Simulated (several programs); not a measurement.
AgGaS₂ (ordering on zincblende) from semi-empirical methods to plane-wave DFT

Measured values to be reproduced:
- band gap: 2.73 eV (direct gap, A transition; 77 K; a printed reference work on electronic and lattice properties of chalcopyrite semiconductors, original work of 1975)
- bulk modulus: 66.8 GPa (bulk modulus; a printed reference work on structure, thermodynamic and elastic data of I-III-VI2 semiconductors)
- volume: 21.28 Å³ an atom (from the lattice constants; a axis; 300 K; a printed reference work on physico-chemical properties of semiconductors by crystal structure)

AgGaS₂, ordered on the zincblende lattice (I-42d) with 8 atoms a cell, relaxed with r2SCAN in the unnamed code, was computed with several methods. Space group I-42d (No. 122), tetragonal; a = 5.756 Å, c = 10.393 Å in the conventional setting, 21.52 Å³ an atom. Ag has 4 S at 2.56 Å; S has 2 Ga at 2.29 Å and 2 Ag at 2.56 Å; Ga has 4 S at 2.29 Å. No spin polarisation and no zero-point or thermal motion; the cell was built from a prototype and may be hypothetical.

```yaml
crystal:
  lattice:
    - [-2.87784, 2.87784, 5.19660]
    - [2.87784, -2.87784, 5.19660]
    - [2.87784, 2.87784, -5.19660]
  atoms:
    - { symbol: Ag, position: [0.00000, 0.00000, 0.00000] }
    - { symbol: S, position: [0.37500, 0.41431, 0.53931] }
    - { symbol: Ag, position: [0.75000, 0.25000, 0.50000] }
    - { symbol: S, position: [0.16431, 0.62500, 0.03931] }
    - { symbol: Ga, position: [0.50000, 0.50000, 0.00000] }
    - { symbol: S, position: [0.87500, 0.83569, 0.46069] }
    - { symbol: Ga, position: [0.25000, 0.75000, 0.50000] }
    - { symbol: S, position: [0.58569, 0.12500, 0.96069] }
```

Gaps and times are for a single point on this cell; volume and bulk modulus come from each method's own relaxation or energy curve at fixed shape, which is too stiff where a cell has free coordinates or axes. Times are rough, from shared hosts (Arm Neoverse V2; Intel Xeon 6975P-C), and each method has its own mesh and cell size. A double dagger marks a value from a curve with shape and coordinates held. A star marks a curve whose lowest point is an end point. PM7 (MOPAC), GFN1-xTB (tblite), GFN2-xTB (tblite) treat a cluster of cells at its zone centre, which samples few k points: where these miss a band edge, the gap comes out too large for that reason alone. Gaps from k meshes are read at a limited set of points (mesh, symmetry points, PBE's band edges), so each method's own least gap may be somewhat smaller. xTB and the PM methods were fitted mostly to molecules, and can miss a solid's gap by electronvolts. Minimal bases can be far off for gaps. Times of the plane-wave ladder aren't listed, since it ran on unlike processors and cards. GLLB-SC's gap includes the derivative discontinuity. d marks a direct gap, i an indirect one (no mark: not told apart), a dash a value that wasn't computed or didn't pass its checks.

```json
{"method": "PBEsol", "kind": "semilocal", "gap (eV)": "–", "own volume (Å³/atom)": "20.95", "bulk modulus (GPa)": "–", "atoms computed": "8", "processor time": "–"}
{"method": "light PBE (260 eV and a coarse mesh)", "kind": "light plane-wave", "gap (eV)": "1.11 d", "own volume (Å³/atom)": "–", "bulk modulus (GPa)": "–", "atoms computed": "8", "processor time": "3.8 s"}
{"method": "GFN1-xTB (tblite)", "kind": "tight binding", "gap (eV)": "0.96", "own volume (Å³/atom)": "21.76‡", "bulk modulus (GPa)": "78‡", "atoms computed": "cluster", "processor time": "–"}
{"method": "GFN2-xTB (tblite)", "kind": "tight binding", "gap (eV)": "0.99", "own volume (Å³/atom)": "23.47*‡", "bulk modulus (GPa)": "50*‡", "atoms computed": "cluster", "processor time": "–"}
{"method": "LDA", "kind": "semilocal", "gap (eV)": "0.87 d", "own volume (Å³/atom)": "20.27", "bulk modulus (GPa)": "–", "atoms computed": "8", "processor time": "–"}
{"method": "PBE/SZV (CP2K)", "kind": "small basis", "gap (eV)": "0.52 d", "own volume (Å³/atom)": "22.28‡", "bulk modulus (GPa)": "82‡", "atoms computed": "8", "processor time": "–"}
{"method": "PBE", "kind": "semilocal", "gap (eV)": "1.09 d", "own volume (Å³/atom)": "22.12", "bulk modulus (GPa)": "63‡", "atoms computed": "8", "processor time": "–"}
{"method": "r2SCAN", "kind": "semilocal", "gap (eV)": "1.57 d", "own volume (Å³/atom)": "21.52", "bulk modulus (GPa)": "73‡", "atoms computed": "8", "processor time": "–"}
{"method": "PBE/DZVP (CP2K)", "kind": "small basis", "gap (eV)": "1.06 d", "own volume (Å³/atom)": "22.33‡", "bulk modulus (GPa)": "63‡", "atoms computed": "8", "processor time": "–"}
{"method": "GLLB-SC (GPAW)", "kind": "model potential", "gap (eV)": "2.31", "own volume (Å³/atom)": "–", "bulk modulus (GPa)": "–", "atoms computed": "8", "processor time": "–"}
{"method": "PM7 (MOPAC)", "kind": "semi-empirical", "gap (eV)": "3.65", "own volume (Å³/atom)": "–", "bulk modulus (GPa)": "–", "atoms computed": "cluster", "processor time": "–"}
{"method": "PBE+SOC", "kind": "semilocal", "gap (eV)": "1.08 d", "own volume (Å³/atom)": "–", "bulk modulus (GPa)": "–", "atoms computed": "8", "processor time": "–"}
{"method": "HSE06", "kind": "hybrid", "gap (eV)": "2.25 d", "own volume (Å³/atom)": "–", "bulk modulus (GPa)": "–", "atoms computed": "8", "processor time": "–"}
{"method": "PBE0", "kind": "hybrid", "gap (eV)": "2.91 d", "own volume (Å³/atom)": "–", "bulk modulus (GPa)": "–", "atoms computed": "8", "processor time": "–"}
{"method": "Hartree-Fock", "kind": "exact exchange", "gap (eV)": "9.08 d", "own volume (Å³/atom)": "–", "bulk modulus (GPa)": "–", "atoms computed": "8", "processor time": "–"}
{"method": "DDH-PBE0", "kind": "hybrid", "gap (eV)": "2.10 d", "own volume (Å³/atom)": "–", "bulk modulus (GPa)": "–", "atoms computed": "8", "processor time": "–"}
```

Against HSE06 (2.25 eV) and with closed or daggered gaps left aside, the nearest gap at the points sampled is that of GLLB-SC (GPAW) (+0.06 eV) and the farthest that of Hartree-Fock (+6.83 eV). HSE06 is only a yardstick of convenience, and nearness to it can be luck.

Volumes against r2SCAN's: PBEsol -2.6 %, LDA -5.8 %, PBE +2.8 %.

Comparison with experiment:
- Band gap, measured 2.73 eV: light PBE (260 eV and a coarse mesh) -1.62 eV, GFN1-xTB (tblite) -1.77 eV, GFN2-xTB (tblite) -1.74 eV, LDA -1.86 eV, PBE/SZV (CP2K) -2.21 eV, PBE -1.64 eV, r2SCAN -1.16 eV, PBE/DZVP (CP2K) -1.67 eV, GLLB-SC (GPAW) -0.42 eV, PM7 (MOPAC) +0.92 eV, PBE+SOC -1.65 eV, HSE06 -0.48 eV, PBE0 +0.18 eV, Hartree-Fock +6.35 eV, DDH-PBE0 -0.63 eV.
- Volume, measured 21.28 Å³ an atom: PBEsol -1.5 %, LDA -4.8 %, PBE +4.0 %, r2SCAN +1.1 %.
The calculations are for a static lattice; samples hold vibrations, temperature and, in optical gaps, excitons. A measured value is shown where most reports agree with it, and only for the quantities listed.

Only the rows marked +SOC include spin-orbit coupling.
